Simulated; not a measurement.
**CrCl3 bilayer (AB) in a perpendicular field**

Aim: how the CrCl3 bilayer (AB) screens a field along its normal, and what the field does to its bands. A positive field points along +c.

Method: plane-wave DFT, PBE+U-D4, built-in PAW, in the first sound run; inputs show where later runs differ.

## 1. Set-up

The cell holds 16 atoms: 12 Cl and 4 Cr. Its edges and angles: a = 5.982 Å, b = 5.982 Å, c = 48.155 Å, α = 90.0°, β = 90.0°, γ = 120.0°. Regions: layer 1: CrCl3, 8 atoms (6 Cl and 2 Cr); layer 2: CrCl3, 8 atoms (6 Cl and 2 Cr). Vacuum lies along c.

## 2. Relaxing the slab

The starting cell is a guess, so the in-plane lattice and the atoms are relaxed first, with the slab cut off from its images along the normal.

Contents of input.yaml:

```yaml
crystal:
  lattice:
    - [5.98175, 0.0, 0.0]
    - [-2.990875, 5.1803474591, 0.0]
    - [0.0, 0.0, 48.1553560008]
  atoms:
    - { symbol: Cl, position: [0.64, 0.0, 0.4111692166] }
    - { symbol: Cl, position: [0.0, 0.64, 0.4111692166] }
    - { symbol: Cl, position: [0.36, 0.36, 0.4111692166] }
    - { symbol: Cr, position: [0.3333333333, 0.6666666667, 0.4394908637], spin: 3.0 }
    - { symbol: Cr, position: [0.6666666667, 0.3333333333, 0.4394908637], spin: 3.0 }
    - { symbol: Cl, position: [0.36, 0.0, 0.4678125108] }
    - { symbol: Cl, position: [0.0, 0.36, 0.4678125108] }
    - { symbol: Cl, position: [0.64, 0.64, 0.4678125108] }
    - { symbol: Cl, position: [0.3066666667, 0.3333333333, 0.5321874892] }
    - { symbol: Cl, position: [0.6666666667, 0.9733333333, 0.5321874892] }
    - { symbol: Cl, position: [0.0266666667, 0.6933333333, 0.5321874892] }
    - { symbol: Cr, position: [0.0, 0.0, 0.5605091363], spin: -3.0 }
    - { symbol: Cr, position: [0.3333333333, 0.6666666667, 0.5605091363], spin: -3.0 }
    - { symbol: Cl, position: [0.0266666667, 0.3333333333, 0.5888307834] }
    - { symbol: Cl, position: [0.6666666667, 0.6933333333, 0.5888307834] }
    - { symbol: Cl, position: [0.3066666667, 0.9733333333, 0.5888307834] }
  periodic: [true, true, false]
magnetization:
  spin_polarized: true
kpoints:
  mp_grid: { grid: [6, 6, 1] }
hamiltonian:
  xc: pbe
  dispersion: d4
  hubbard: { sites: [{ species: Cr, l: d, u_eff: 4.0 }] }
scf:
  occupations: { method: fermi_dirac, width: 0.05 }
  convergence: { dr2_threshold: 1.0e-09 }
relax:
  f_tol: 0.004
  max_steps: 90
  cell: {}
output:
  write_potential: true
  write_density: true
  volumetric_format: npy
```

Launch:

```console
dft run input.yaml --threads 4 --pin off --max-ram 12288MiB --backend cpu --events-out ev --progress --plain --runs-dir out
```

Numbers of over 12 decimals in the logs are rounded to 6 here.

The log of the run:

```text
Warning: relax.cell: scf.convergence.dr2_threshold = 1e-9 eV is looser than the 4.64709339353e-10 eV advised for a relaxation that steers and ends on the stress (1e-10 eV for each atom of the cell: 16, times the square of relax.cell.stress_2d_tol = 0.05 N/m over 18.6 Å (the atoms' height at the walk's start and 5 Å past either face), 2.695e-2 GPa, over a crystal's default 0.05). What an SCF threshold leaves in a stress goes as its square root, and in the free energy as the threshold itself, and one threshold admits the most on a small cell: [figures from the program's tests cut] Set scf.convergence.dr2_threshold to 4.64709339353e-10 eV or tighter. [rest of the remark cut]
Cl: projections on atomic orbitals take those of the free atom [Ne] 3s2 3p5, of charge +0.00 (hamiltonian.pseudopotentials.projection_atoms); the dataset's partial waves leave at most 2.1e-7 of an orbital's norm unspanned inside its sphere
Cr: projections on atomic orbitals take those of the free atom [Ne] 3s2 3p6 3d5 4s1, of charge +0.00 (hamiltonian.pseudopotentials.projection_atoms); the dataset's partial waves leave at most 7.0e-7 of an orbital's norm unspanned inside its sphere
Engine: dft, aarch64-unknown-linux-gnu
Pseudopotentials: kind: paw
Pseudopotential: Cl, paw, valence charge 7, recommended cutoff 420 eV (normal), Cl.paw
Pseudopotential: Cr, paw, valence charge 14, recommended cutoff 420 eV (normal), Cr.paw
Functional definition: PBE
  parameter kappa = 0.804
  parameter beta = 0.066725
  exchange = pbe_x(kappa = kappa, mu = beta*pi^2/3)
  correlation = pbe_c(beta = beta)
Crystal: 16 atoms, lattice volume = 1492.216 Å³
Basis set: ecut = 420 eV, 29009 PW (Γ), exchange–correlation on 80×80×648 points (8 copies of the dense FFT grid, shifted against one another)
Bands: 92, of which v1, the nominal top of the filled ones, is band 70 counted from 1 (69 counted from 0)
Symmetry: 3 space group operations
Space group: P3 (ITA 143), of the structure as read, at distance tolerance 1.1e-4 Å
Magnetic group: BNS 147.15 (UNI 1245), of the structure as read, at distance tolerance 1.1e-4 Å
k-points: 8 of 36 (time reversal used)
Non-local potential: Cl, projectors of the file, l = 0: 2, l = 1: 2, l = 2: 2
Non-local potential: Cr, projectors of the file, l = 0: 3, l = 1: 2, l = 2: 3, l = 3: 1
PAW form: soft (Blöchl's): semilocal exchange-correlation on the pseudo side does not see the compensation charge
PAW one-centre angular grid: Cl, 110 points (default); XC on 64 Gauss nodes
PAW one-centre angular grid: Cr, 590 points (default); XC on 64 Gauss nodes
Initial density: superposition of atomic densities (neutral atoms: chi_scale 0, normalization atom)
Starting moments: Σ|m| = 12 μB on 4 of 16 sites
Starting magnetic order: antiferromagnet; an inversion exchanges its spin sublattices: spin-degenerate at every k-point
Initial wavefunctions: pseudopotential atomic-orbital guess
Functional: x = pbe(κ = 0.804, μ = 0.219515), c = pbe(β = 0.066725)
SCF iter   1: F=—  HF=-26482.376662 eV  |F-HF|=—  |Δ(HF+E_count)|=         —  Δρ=2.53e-2 (↑2.53e-2 ↓2.52e-2)  dr2=4.54e1  dr2_m=8.11e-1  M=0.000 μB ∫|m|=13.370 μB  β_m=1.00  ethr=3.10e-3  ⟨swp⟩=8.2  Hψ=7107  notcnv=0  defer=134
preconditioner: auto → Resta (q_TF=auto, 1.839 Å⁻¹)  ε∞=1.8  [insulator: Δε(μ)=1.199 eV  Ē_g=11.342 eV  σ=0.050 eV  W_gap=1.00  n_scr=154 (ndim 8)  ℏωp=10.0 eV  f_vac=0.746  D(μ)=0.00/eV (n_scr^D=0)  ε∞_Penn≈1.8  vacuum switching on, ρ_ref=9.3e-3 e/Å³]
spin=Collinear: Resta preconditioning applied to the charge; magnetization (m = ρ↑ − ρ↓) channel mixes plain (no charge-response kernel on spin).
SCF iter   2: F=—  HF=-26476.123447 eV  |F-HF|=—  |Δ(HF+E_count)|=    6.25e0  Δρ=1.26e-2 (↑1.26e-2 ↓1.26e-2)  dr2=1.98e0  dr2_m=1.53e0  M=0.000 μB ∫|m|=15.389 μB  β_m=1.00  ethr=3.10e-3  ⟨swp⟩=4.8  Hψ=3592  notcnv=0  defer=180
SCF iter   3: F=—  HF=-26476.504421 eV  |F-HF|=—  |Δ(HF+E_count)|=   3.81e-1  Δρ=4.40e-3 (↑4.40e-3 ↓4.39e-3)  dr2=7.15e-1  dr2_m=7.95e-3  M=-0.000 μB ∫|m|=15.114 μB  β_m=0.30  ethr=1.42e-3  ⟨swp⟩=4.6  Hψ=2860  notcnv=0  defer=184
SCF iter   4: F=—  HF=-26476.948611 eV  |F-HF|=—  |Δ(HF+E_count)|=   4.44e-1  Δρ=1.62e-3 (↑1.62e-3 ↓1.61e-3)  dr2=9.43e-2  dr2_m=3.07e-3  M=0.000 μB ∫|m|=15.205 μB  β_m=1.00  ethr=5.11e-4  ⟨swp⟩=4.9  Hψ=3088  notcnv=0  defer=184
SCF iter   5: F=—  HF=-26477.251460 eV  |F-HF|=—  |Δ(HF+E_count)|=   3.03e-1  Δρ=1.49e-3 (↑1.49e-3 ↓1.49e-3)  dr2=1.13e-1  dr2_m=8.54e-3  M=-0.000 μB ∫|m|=14.949 μB  β_m=0.30  ethr=6.74e-5  ⟨swp⟩=5.4  Hψ=3183  notcnv=0  defer=184
SCF iter   6: F=—  HF=-26477.408331 eV  |F-HF|=—  |Δ(HF+E_count)|=   1.57e-1  Δρ=3.96e-4 (↑3.91e-4 ↓3.96e-4)  dr2=7.05e-3  dr2_m=9.93e-4  M=-0.000 μB ∫|m|=14.959 μB  β_m=1.00  ethr=6.74e-5  ⟨swp⟩=4.0  Hψ=2499  notcnv=0  defer=184
SCF iter   7: F=—  HF=-26477.499035 eV  |F-HF|=—  |Δ(HF+E_count)|=   9.07e-2  Δρ=5.16e-4 (↑5.16e-4 ↓5.11e-4)  dr2=9.87e-3  dr2_m=1.92e-3  M=-0.000 μB ∫|m|=14.807 μB  β_m=0.30  ethr=5.04e-6  ⟨swp⟩=4.9  Hψ=3228  notcnv=0  defer=195
SCF iter   8: F=—  HF=-26477.548416 eV  |F-HF|=—  |Δ(HF+E_count)|=   4.94e-2  Δρ=3.55e-4 (↑3.51e-4 ↓3.55e-4)  dr2=1.37e-3  dr2_m=1.50e-3  M=0.000 μB ∫|m|=14.754 μB  β_m=0.30  ethr=5.04e-6  ⟨swp⟩=4.3  Hψ=2759  notcnv=0  defer=201
Mixer restart at iter 8: flushing history
spin-set hold released at iteration 8 (site moments contracting): the magnetisation degrees of freedom join the quasi-Newton model from the next iteration; the mixer history was flushed
SCF iter   9: F=—  HF=-26477.576002 eV  |F-HF|=—  |Δ(HF+E_count)|=   2.76e-2  Δρ=3.66e-4 (↑3.66e-4 ↓3.65e-4)  dr2=9.27e-4  dr2_m=1.68e-3  M=-0.000 μB ∫|m|=14.697 μB  β_m=0.65  ethr=9.79e-7  ⟨swp⟩=3.8  Hψ=3270  notcnv=0  defer=201
SCF iter  10: F=—  HF=-26477.614088 eV  |F-HF|=—  |Δ(HF+E_count)|=   3.81e-2  Δρ=2.96e-4 (↑2.67e-4 ↓2.96e-4)  dr2=6.10e-5  dr2_m=1.07e-3  M=0.000 μB ∫|m|=14.476 μB  β_m=0.82  ethr=6.62e-7  ⟨swp⟩=5.3  Hψ=3471  notcnv=0  defer=199
Mixer restart at iter 10: flushing history
SCF iter  11: F=—  HF=-26474.603544 eV  |F-HF|=—  |Δ(HF+E_count)|=         —  Δρ=9.00e-4 (↑9.00e-4 ↓7.52e-4)  dr2=5.82e-3  dr2_m=8.40e-3  M=-0.000 μB ∫|m|=14.079 μB  β_m=1.00  ethr=4.36e-8  ⟨swp⟩=6.0  Hψ=5520  notcnv=0  defer=197
Mixer restart at iter 11: flushing history
SCF iter  12: F=—  HF=-26477.622888 eV  |F-HF|=—  |Δ(HF+E_count)|=    3.02e0  Δρ=1.12e-3 (↑1.12e-3 ↓8.18e-4)  dr2=5.86e-2  dr2_m=4.40e-3  M=0.000 μB ∫|m|=14.233 μB  β_m=0.82  ethr=3.57e-5  ⟨swp⟩=2.8  Hψ=2566  notcnv=0  defer=257
[...]
SCF iter  15: F=—  HF=-26477.692224 eV  |F-HF|=—  |Δ(HF+E_count)|=   1.27e-6  Δρ=2.44e-6 (↑2.09e-6 ↓2.44e-6)  dr2=1.68e-7  dr2_m=3.95e-8  M=0.000 μB ∫|m|=14.505 μB  β_m=0.55  ethr=6.11e-9  ⟨swp⟩=2.2  Hψ=1978  notcnv=0  defer=188
SCF iter  16: F=—  HF=-26477.692224 eV  |F-HF|=—  |Δ(HF+E_count)|=   2.06e-8  Δρ=1.59e-6 (↑1.35e-6 ↓1.59e-6)  dr2=1.12e-7  dr2_m=1.22e-8  M=-0.000 μB ∫|m|=14.505 μB  β_m=0.47  ethr=1.20e-10  ⟨swp⟩=2.9  Hψ=2952  notcnv=0  defer=180
SCF iter  17: F=—  HF=-26477.692224 eV  |F-HF|=—  |Δ(HF+E_count)|=   5.06e-9  Δρ=5.85e-7 (↑5.82e-7 ↓5.85e-7)  dr2=6.09e-9  dr2_m=3.54e-9  M=-0.000 μB ∫|m|=14.505 μB  β_m=0.61  ethr=8.00e-11  ⟨swp⟩=2.1  Hψ=1915  notcnv=0  defer=180
iter 18 met the thresholds in force, and the SCF goes on: an eigenvalue changes by 0.08 meV, over its tolerance of 0.05 meV (output.eigenvalues, Limitations)
SCF iter  18: F=-26477.692224 eV  HF=-26477.692224 eV  |F-HF|=5.38e-10  |Δ(HF+E_count)|=   6.42e-9  Δρ=1.81e-7 (↑1.75e-7 ↓1.81e-7)  dr2=3.64e-10  dr2_m=3.78e-10  M=-0.000 μB ∫|m|=14.505 μB  β_m=0.68  ethr=1.00e-12  ⟨swp⟩=1.7  Hψ=5242  notcnv=0
iter 19 met the thresholds in force, and the SCF goes on: an eigenvalue changes by 0.07 meV, over its tolerance of 0.05 meV (output.eigenvalues, Limitations)
SCF iter  19: F=-26477.692224 eV  HF=-26477.692224 eV  |F-HF|=3.06e-10  |Δ(HF+E_count)|=   1.07e-9  Δρ=6.09e-8 (↑6.09e-8 ↓5.22e-8)  dr2=1.26e-10  dr2_m=2.65e-11  M=0.000 μB ∫|m|=14.505 μB  β_m=1.00  ethr=1.00e-12  ⟨swp⟩=1.3  Hψ=3516  notcnv=0
Mixer restart at iter 19: flushing history
SCF iter  20: F=-26477.692224 eV  HF=-26477.692224 eV  |F-HF|=2.93e-9  |Δ(HF+E_count)|=  2.84e-10  Δρ=1.97e-7 (↑1.97e-7 ↓1.27e-7)  dr2=2.83e-9  dr2_m=5.71e-11  M=-0.000 μB ∫|m|=14.505 μB  β_m=1.00  ethr=1.00e-12  ⟨swp⟩=2.6  Hψ=2507  notcnv=0  defer=180  κ⁻¹=1.0e0(r=1)
SCF iter  21: F=-26477.692224 eV  HF=-26477.692224 eV  |F-HF|=7.28e-12  |Δ(HF+E_count)|=  4.66e-10  Δρ=1.73e-8 (↑1.59e-8 ↓1.73e-8)  dr2=1.34e-11  dr2_m=2.10e-12  M=0.000 μB ∫|m|=14.505 μB  ethr=1.00e-12  ⟨swp⟩=1.9  Hψ=4380  notcnv=0
SCF 1 converged in 21 iterations: F = -26477.692224 eV  dr2 = 1.34e-11
a single-point calculation of the run's input, under the relaxation's own `scf.mixing.negative_modes` where the relaxation goes by `scf.lower_state_search: light` itself or types `scf.max_iter`, was made at the relaxed geometry, from the atoms, in 21 SCF iterations in all. It converged -0.0 meV from the relaxation's final energy, with moments (-0.08, -0.08, -0.08, 2.87, 2.87, -0.07, -0.07, -0.07, 0.07, 0.07, 0.07, -2.87, -2.87, 0.08, 0.08, 0.08 Bohr magnetons, atom by atom), which does not count as lower, and the relaxation's result stands. No further magnetic order was relaxed to its end, and one can end lower (see `relax.adjacent_minimum`).
SCF converged after 9 iterations
an eigenvalue changed by more than its tolerance at an iteration that met the thresholds in force, so the SCF went on 2 times, its first undamped step at iteration 7: the last check found none over its tolerance
Magnetization: 0.0000 μB (70.0000 up, 70.0000 down)
Absolute magnetization: 14.4984 μB (∫|ρ↑−ρ↓|, with the PAW one-centre terms)
Spin contamination: 6.3994 ħ² per cell (⟨S²⟩ above its minimum at these occupations)
Per-site moments (μB) at R_I (Å): [(-0.076849, 0.978602), (-0.076849, 0.978602), (-0.076849, 0.978602), (2.873627, 0.978345), (2.872475, 0.977835), (-0.074950, 0.977835), (-0.074950, 0.977835), (-0.074950, 0.977835), (0.074950, 0.977835), (0.074950, 0.977835), (0.074950, 0.977835), (-2.872474, 0.977835), (-2.873627, 0.978345), (0.076849, 0.978602), (0.076849, 0.978602), (0.076849, 0.978602)]
Free energy (F): -26477.692224 eV
Harris-Foulkes:  -26477.692224 eV  (|F-HF|=2.33e-10)
Internal energy: -26477.692224 eV  (E = F + TS)
E sigma→0 (E₀):  -26477.692224 eV
Fermi energy:    -6.469477 eV
--- Per-component energies (eV) ---
  E_band       = -3140.762922
  E_kinetic    = 3284.442402
  E_local      = -489408.159285  (includes V_loc(G=0)·N_el)
  E_nonlocal   = 664.325858
  E_hartree    = 242709.863963
  E_xc         = -1835.096691
  E_vxc        = -2164.291130  (∫ρ·V_xc dr)
  E_hubbard    = 8.402177  (on-site DFT+U / exact-exchange correction)
  E_vhub       = -18.884220  (the Hubbard potential's part of the band-sum identity)
  E_paw        = -12693.584688  (= ΣΔE_a)
  E_vpaw       = -917.927295  (= ΣTr[D̂ρ^β])
  E_aug_tail   = 0.002568  (compensation charges beyond the density's cutoff)
  E_ewald      = 230795.594058
  E_disp       = -3.482585  (pairwise vdW)
  E_smearing   = -0.000000  (= −TS)
  E_closure    = -0.000000  (closes the sum)
  Σ components = -26477.692224   (vs F -26477.692224, Δ=0.00e0)
--- Forces (eV/Å), atoms counted from 1 ---
  atom   1  Cl    -0.00055518    -0.00012708    -0.00033339
  atom   2  Cl     0.00038764    -0.00041726    -0.00033339
  atom   3  Cl     0.00016754     0.00054434    -0.00033339
  atom   4  Cr    -0.00000000    -0.00000000     0.00072608
  atom   5  Cr     0.00000000     0.00000000     0.00169471
  atom   6  Cl    -0.00062924     0.00018169     0.00004282
  atom   7  Cl     0.00015728    -0.00063578     0.00004282
  atom   8  Cl     0.00047197     0.00045410     0.00004282
  atom   9  Cl     0.00062982    -0.00018178    -0.00004333
  atom  10  Cl    -0.00015748     0.00063633    -0.00004333
  atom  11  Cl    -0.00047234    -0.00045454    -0.00004333
  atom  12  Cr     0.00000000    -0.00000000    -0.00169419
  atom  13  Cr     0.00000000     0.00000000    -0.00072548
  atom  14  Cl     0.00055515     0.00012717     0.00033349
  atom  15  Cl    -0.00038771     0.00041719     0.00033349
  atom  16  Cl    -0.00016744    -0.00054436     0.00033349
  max |Σ_I F_I| component: 1.33e-7 eV/Å
--- 2D stress c σ (N/m, compression-positive) ---
        0.020770      -0.000000      -0.000000
        0.000000       0.020770      -0.000000
       -0.000000      -0.000000       0.000000
  P = ½ c Tr σ = 0.0208 N/m
--- Band table (eV; the first three rows and the last of 16) ---
  k-point 0 ↑: bands = [... 66 lower, -7.9450, -7.9450, -7.7286, -7.7286, -5.2133, -5.2133, -4.9835, -4.9835, ... 18 higher]
  k-point 1 ↑: bands = [... 66 lower, -7.9820, -7.9596, -7.7878, -7.7038, -5.2146, -5.1974, -5.0801, -5.0007, ... 18 higher]
  k-point 2 ↑: bands = [... 66 lower, -8.0115, -7.9638, -7.8715, -7.6847, -5.2053, -5.1917, -5.1422, -5.0665, ... 18 higher]
  k-point 7 ↓: bands = [... 66 lower, -7.9771, -7.9642, -7.7426, -7.7339, -5.2369, -5.1660, -5.1542, -4.9710, ... 18 higher]
  the weakly bound empty levels are not read free of the cell's end (hubbard_term)
--- Relaxed structure (5 steps of the walk, 5 accepted, 1 SCFs on fresh bases) ---
  F+E_penalty+E_count = -26477.69222356 eV   max|allowed force component| = 1.695e-3 eV/Å   (the final SCF, on the basis selected at the relaxed cell)
  cell:  # Å, volume = 1512.7026 Å³
    - [6.022671, 2.495310811966431e-19, 0]
    - [-3.011336, 5.215786, 0]
    - [0, 0, 48.1553560008]
  atoms:
    - { symbol: Cl, position: [0.646563, -0.00019266, 0.411535] }
    - { symbol: Cl, position: [0.00019266, 0.646756, 0.411535] }
    - { symbol: Cl, position: [0.353244, 0.353437, 0.411535] }
    - { symbol: Cr, position: [0.333333, 0.666667, 0.439617] }
    - { symbol: Cr, position: [0.666667, 0.333333, 0.439564] }
    - { symbol: Cl, position: [0.352384, 0.000351161, 0.467507] }
    - { symbol: Cl, position: [-0.000351161, 0.352033, 0.467507] }
    - { symbol: Cl, position: [0.647967, 0.647616, 0.467507] }
    - { symbol: Cl, position: [0.314283, 0.332982, 0.532493] }
    - { symbol: Cl, position: [0.667018, 0.981300, 0.532493] }
    - { symbol: Cl, position: [0.018700, 0.685717, 0.532493] }
    - { symbol: Cr, position: [-1.714156959434994e-17, 3.683607681983827e-17, 0.560436] }
    - { symbol: Cr, position: [0.333333, 0.666667, 0.560383] }
    - { symbol: Cl, position: [0.020103, 0.333526, 0.588465] }
    - { symbol: Cl, position: [0.666474, 0.686577, 0.588465] }
    - { symbol: Cl, position: [0.313423, 0.979897, 0.588465] }
```

Elapsed: 14 min, on 4 threads of Arm Neoverse V1, shared host; peak memory 4.4 GiB; 55 min of CPU time.

The steps of the relaxation:

```csv
step,energy less that of the first step (eV),largest force component (eV/Å),volume (Å³)
1,0.0000,0.2247,1492.22
2,-0.0605,0.0964,1504.66
3,-0.0736,0.0318,1509.39
4,-0.0749,0.0046,1511.75
5,-0.0750,0.0017,1512.70
6*,-0.0757,0.0017,1512.70
6*,-0.0757,0.0017,1512.70
```

Relaxation steps marked * repeat the geometry before them on a plane-wave basis chosen anew for their cell, so energy and pressure can jump there.

Forces are held to the 3 operations that the run works with; a distortion that breaks them can't arise in this run.

```csv
cell as run,before,after,change
a (Å),5.982,6.023,+0.7 %
b (Å),5.982,6.023,+0.7 %
```

The atoms that moved most (Å, along periodic axes as changes of fractional coordinates times the final cell, across vacuum about the mean position):

```
atom      dx      dy      dz  length
 Cl7   0.022  -0.042  -0.015   0.049
 Cl8   0.025   0.040  -0.015   0.049
 Cl6  -0.047   0.002  -0.015   0.049
Cl10  -0.022   0.042   0.015   0.049
Cl11  -0.025  -0.040   0.015   0.049
 Cl9   0.047  -0.002   0.015   0.049
Cl14  -0.040   0.001  -0.018   0.044
Cl16   0.021   0.034  -0.018   0.044
```

This step gave:

* gap on the k-mesh: 2.448 eV

Site moment by atom:

| atom | site moment (μB) |
| --- | --- |
| Cl1 | -0.08 |
| Cl2 | -0.08 |
| Cl3 | -0.08 |
| Cr4 | 2.87 |
| Cr5 | 2.87 |
| Cl6 | -0.07 |
| Cl7 | -0.07 |
| Cl8 | -0.07 |
| Cl9 | 0.07 |
| Cl10 | 0.07 |
| Cl11 | 0.07 |
| Cr12 | -2.87 |
| Cr13 | -2.87 |
| Cl14 | 0.08 |
| Cl15 | 0.08 |
| Cl16 | 0.08 |

The lattice constant a goes from 5.982 to 6.023 Å.

(Part 1 of 5 ends here.)

[Logs are printed without paths, hosts, clocks, repeated set-up lines and the standing remarks that a program may print on its own settings, such as how far it seeks lower states.]

[Hosts, paths, dates, database ids (printed as entryN), source tags and the programs' standing remarks are cut or masked in the printed files.]

[Maps of the electrostatic potential energy from the program leave out the sawtooth potential of an applied field or a dipole correction, so their vacuum need not be flat; planar profiles and work functions include it.]
